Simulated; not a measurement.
Guessed and relaxed cells of Ge4BC3

The guess for Ge4BC3 was proposed by analogy with related compounds (I-42m, No. 121). Its size is a guess.

start.xyz

```xyz
8
Lattice="-2.4500 2.4500 4.9000 2.4500 -2.4500 4.9000 2.4500 2.4500 -4.9000" Properties=species:S:1:pos:R:3 pbc="T T T"
Ge    1.2250    1.2250   -1.2250
Ge    1.2250    1.2250    3.6750
Ge    1.2250   -1.2250    6.1250
Ge   -1.2250    1.2250    6.1250
B     0.0000    0.0000    0.0000
C     0.0000    0.0000    4.9000
C     2.4500    0.0000    2.4500
C     0.0000    2.4500    2.4500
```

Method: DFT PBE, scalar-relativistic, plane waves, PAW. Cutoff 420 eV, Gaussian smearing, Γ-centred meshes. Cell and atoms relax first on a coarse mesh, the cell is then made exact in the group found at 0.06 to 0.08 Å, and last on a converged mesh; the steps can't lower the symmetry of their start. No spin polarisation.

end.xyz

```xyz
8
Lattice="-2.3295 2.3295 4.7038 2.3295 -2.3295 4.7038 2.3295 2.3295 -4.7038" Properties=species:S:1:pos:R:3 pbc="T T T"
Ge    1.1796    1.1796   -1.1871
Ge    1.1499    1.1499    3.5167
Ge    1.1499   -1.1499    5.8909
Ge   -1.1499    1.1499    5.8909
B     0.0000    0.0000    0.0000
C     0.0000    0.0000    4.7038
C     2.3295    0.0000    2.3519
C     0.0000    2.3295    2.3519
```

The symmetry stays I-42m (No. 121). The volume per atom shrinks by 13.2 %, from 14.7 to 12.8 Å³. The shortest distance goes from 2.12 Å (Ge–B and Ge–C) to 2.01 Å (Ge–C).

For Ge4BC3, the volume per atom is 12.76 Å³. The density is 5.49 g/cm³, the energy over the elements is +0.51 eV/atom and the gap on the 10×10×10 mesh of the 8-atom cell is 0 eV (a metal).

Energies over the elements count from the elements' standard structures at the same level, with no fitted energy shifts. The separate elements lie lower, so it is unstable against them.

The last run used Gaussian smearing of 0.10 eV. An odd number of electrons in the primitive cell allows no gap without spin; a larger cell or a magnetic state could open one. The cell is a metal run without spin; a magnetic state may lie lower. The reference form of C is held partly by dispersion forces, which this level lacks. A structure relaxed within its symmetry needn't be a true minimum. Another cell of the same search, in P6/mmm, lies 98 meV/atom lower, so this cell isn't the stable form at this level.

Cost: 3 of the runs behind this (PBE cell relaxation; inputs of 8 to 16 atoms) needed 73 s to 3.9 min of wall time each, on one thread of AMD EPYC 7R43 (Zen 3). Launch command: `dft run input.yaml --threads 1 --pin off --max-ram 2560MiB --backend cpu --events-out ev --progress --plain --runs-dir out`. The hosts were shared with other jobs. The program was a development build.
